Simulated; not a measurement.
How an unstable NaAg structure lowers its energy

Method: DFT PBE, scalar-relativistic, plane waves, PAW. All cells share a 420 eV cutoff and Γ-centred k meshes spaced at most 0.3 Å⁻¹ (0.19 for metals, 2π included).

The start was the zinc blende type (F-43m, No. 216), relaxed within its symmetry. A cell of 8 atoms (4 times the primitive one) was then disturbed at random, relaxed without symmetry and relaxed once more on a fine mesh. The k mesh leaves about 4 meV/atom of noise in metals.

Before:

```
Na Ag
1.0
     0.00000    3.44703    3.44703
     3.44703    0.00000    3.44703
     3.44703    3.44703    0.00000
Na Ag
1 1
Direct
  0.00000 0.00000 0.00000
  0.75000 0.75000 0.75000
```

After:

```cif
data_structure
_symmetry_space_group_name_H-M 'P4/mmm'
_symmetry_Int_Tables_number 123
_cell_length_a 3.1359
_cell_length_b 3.1359
_cell_length_c 4.4889
_cell_angle_alpha 90.000
_cell_angle_beta 90.000
_cell_angle_gamma 90.000
_cell_volume 44.14
loop_
_atom_site_label
_atom_site_type_symbol
_atom_site_symmetry_multiplicity
_atom_site_Wyckoff_symbol
_atom_site_fract_x
_atom_site_fract_y
_atom_site_fract_z
_atom_site_occupancy
Na1 Na 1 a 0.00000 0.00000 0.00000 1
Ag1 Ag 1 d 0.50000 0.50000 0.50000 1
```

Q: Is this a distortion of the same structure or a reconstruction, and what lowers the energy?

A: A reconstruction, from F-43m (No. 216) to P4/mmm (No. 123). Each Ag has on average 8 Na contacts in place of 4, longer on average (2.99 → 3.16 Å); Na–Na bonds form, at 3.14 Å; Ag–Ag bonds form, at 3.14 Å. The result is the CuAu (L1_0) structure.

Q: What does it gain?

A: 362 meV/atom, with the volume going from 40.96 to 22.07 Å³/atom. Against the elements the energy goes from 0.38 to 0.01 eV/atom, so the compound stays hypothetical.

Cost: 4 runs of about 22 core-minutes in all, on Intel Xeon Platinum 8259CL (Skylake/Cascade Lake) (shared hosts).